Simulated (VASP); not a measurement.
# Y₁₂N: harmonic vibrations of an adsorbate, by atoms left free

Y₁₂N, slab, 13 atoms in the cell. PBE, harmonic vibrations; PAW potentials Y_sv, N (PBE set).

| Atoms left free | Zero-point energy (eV) | Vibrational entropy at 298 K (meV/K) | Displaced cells | Ionic steps, all stages | Electronic steps, all stages |
|---|---|---|---|---|---|
| the adsorbate | 0.079 | 0.117 | 6 | 37 | 636 |
| the adsorbate and the three nearest surface atoms | 0.133 | 1.629 | 24 | 55 | 928 |
| the adsorbate and four metal atoms around it | 0.153 | 2.065 | 30 | 61 | 995 |

Limits: the slab is thin and the surface cell small, so the value carries both errors; the zero-point energy and the entropy count all atoms left free, so they grow with their number.

## Input of the first row

INCAR.step1:
```
PREC = Accurate
ENCUT = 400
EDIFF = 1E-7
ISMEAR = 1
SIGMA = 0.1
LREAL = False
LASPH = True
NELM = 100
ALGO = Normal
LWAVE = False
LCHARG = False
KPAR = 2
IBRION = 2
NSW = 100
ISIF = 2
EDIFFG = -0.01
POTIM = 0.5
```

INCAR.step2, as INCAR.step1 but for:
```
- IBRION = 2
- NSW = 100
- ISIF = 2
- EDIFFG = -0.01
- POTIM = 0.5
+ IBRION = 5
+ NFREE = 2
+ POTIM = 0.015
+ NSW = 1
```

KPOINTS:
```
k-points
0
Gamma
  3 3 1
```

POSCAR.step1:
```
Y12N
1.0
    7.2948000000      0.0000000000      0.0000000000
    3.6474000000      6.3174821156      0.0000000000
    0.0000000000      0.0000000000     20.9006000000
Y N
12 1
Selective dynamics
Direct
    0.0000000000      0.0000000000      0.2870730984  F F F
    0.5000000000      0.0000000000      0.2870730984  F F F
    0.0000000000      0.5000000000      0.2870730984  F F F
    0.5000000000      0.5000000000      0.2870730984  F F F
   -0.1666666667      0.3333333333      0.4241648565  T T T
    0.3333333333      0.3333333333      0.4241648565  T T T
   -0.1666666667      0.8333333333      0.4241648565  T T T
    0.3333333333      0.8333333333      0.4241648565  T T T
    0.0000000000      0.0000000000      0.5612566146  T T T
    0.5000000000      0.0000000000      0.5612566146  T T T
    0.0000000000      0.5000000000      0.5612566146  T T T
    0.5000000000      0.5000000000      0.5612566146  T T T
    0.1666666667      0.1666666667      0.6350317182  T T T
```

POSCAR.step2:
```
Y12N
1.0
    7.2948000000      0.0000000000      0.0000000000
    3.6474000000      6.3174821156      0.0000000000
    0.0000000000      0.0000000000     20.9006000000
Y N
12 1
Selective dynamics
Direct
    0.0000000000      0.0000000000      0.2870730984  F F F
    0.5000000000      0.0000000000      0.2870730984  F F F
    0.0000000000      0.5000000000      0.2870730984  F F F
    0.5000000000      0.5000000000      0.2870730984  F F F
    0.8310351814      0.3344824092      0.4201176535  F F F
    0.3344824092      0.3344824092      0.4201176535  F F F
    0.8333333333      0.8333333333      0.4193694630  F F F
    0.3344824092      0.8310351814      0.4201176535  F F F
    0.0098675555      0.0098675555      0.5646139838  F F F
    0.4802648890      0.0098675555      0.5646139838  F F F
    0.0098675555      0.4802648890      0.5646139838  F F F
    0.5000000000      0.5000000000      0.5478003672  F F F
    0.1666666667      0.1666666667      0.6012240196  T T T
```

Commands (each step's output is kept before the next begins):
```
cat potpaw_PBE.64/Y_sv/POTCAR potpaw_PBE.64/N/POTCAR > POTCAR
cp INCAR.step1 INCAR
cp POSCAR.step1 POSCAR
mpirun -np 8 vasp_std > vasp.out
# POSCAR: the relaxed cell, only the named atoms free
cp INCAR.step2 INCAR
cp POSCAR.step2 POSCAR
mpirun -np 8 vasp_std > vasp.out
```

VASP 6.6.1 took 1568 s on 8 cores (AMD EPYC 9R45 (Zen 5)), a shared host.
